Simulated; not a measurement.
Computed with DFT PBE, scalar-relativistic, plane waves, PAW. Settings: cutoff 420 eV, Γ-centred meshes spaced at most about 0.3 Å⁻¹, and about 0.25 Å⁻¹ or finer for metals (2π included), Gaussian smearing. No spin polarisation.

Formation energies are uncorrected and refer to the elements' standard structures at the same level.

Temperature and zero-point effects are left out. Larger cells and other orderings weren't all tried, so the list isn't exhaustive. Kohn–Sham gaps at this level usually fall short of measured ones. The reference form of As is held partly by dispersion forces, which this level lacks.

A search for ScAl3As4 gave 6 distinct relaxed structures. Coordination counts As atoms around Al and Sc (those within 1.25 times the shortest such distance or 1.15 times the sum of covalent radii, 1.27 where that leaves under three). Cells relaxed within their symmetry can be saddle points.

Task: What is the best candidate for ScAl3As4?

Result: The one with space group P3m1 (No. 156), reached from: a cell proposed by chemical analogy. It has a = 4.009 Å, c = 13.412 Å, 23.3 Å³/atom, a gap of 0.81 eV on the mesh. Around Sc lie 3 As at 2.62 Å, 3 As at 3.09 Å and 1 Al at 3.12 Å; Al on its first site is surrounded by 4 As at 2.45–2.55 Å and 1 Sc at 3.12 Å; Al on its second site has 4 As at 2.45–2.47 Å; around As on its first site lie 3 Al at 2.55 Å and 3 Sc at 3.09 Å; 4 more sites not described. Its energy over the elements is −0.586 eV/atom. A negative formation energy is needed for stability but isn't enough: competing phases decide. An observed structure of this formula, if there is one, may be missing.

```
Sc Al As
1.0
     4.00858    0.00000    0.00000
    -2.00429    3.47154    0.00000
     0.00000    0.00000   13.41200
Sc Al As
1 3 4
Direct
  0.00000 0.00000 0.08572
  0.00000 0.00000 0.31813
  0.66667 0.33333 0.56521
  0.33333 0.66667 0.81230
  0.66667 0.33333 0.23878
  0.00000 0.00000 0.50101
  0.66667 0.33333 0.74812
  0.33333 0.66667 0.99373
```

Task: How much higher is the P2/m structure with 19.2 Å³/atom and coordination Sc 6, Al 6 (reached from: Mn3CrP4 type (Pm), changed on relaxing)?

Result: 89 meV/atom. It has no gap on its mesh.

Task: How much higher is the P-43m structure with 24.9 Å³/atom and coordination Sc 4, Al 4 (reached from: AlGa3N4 type (P-43m))?

Result: 54 meV/atom. Its gap on the mesh is 1.66 eV.
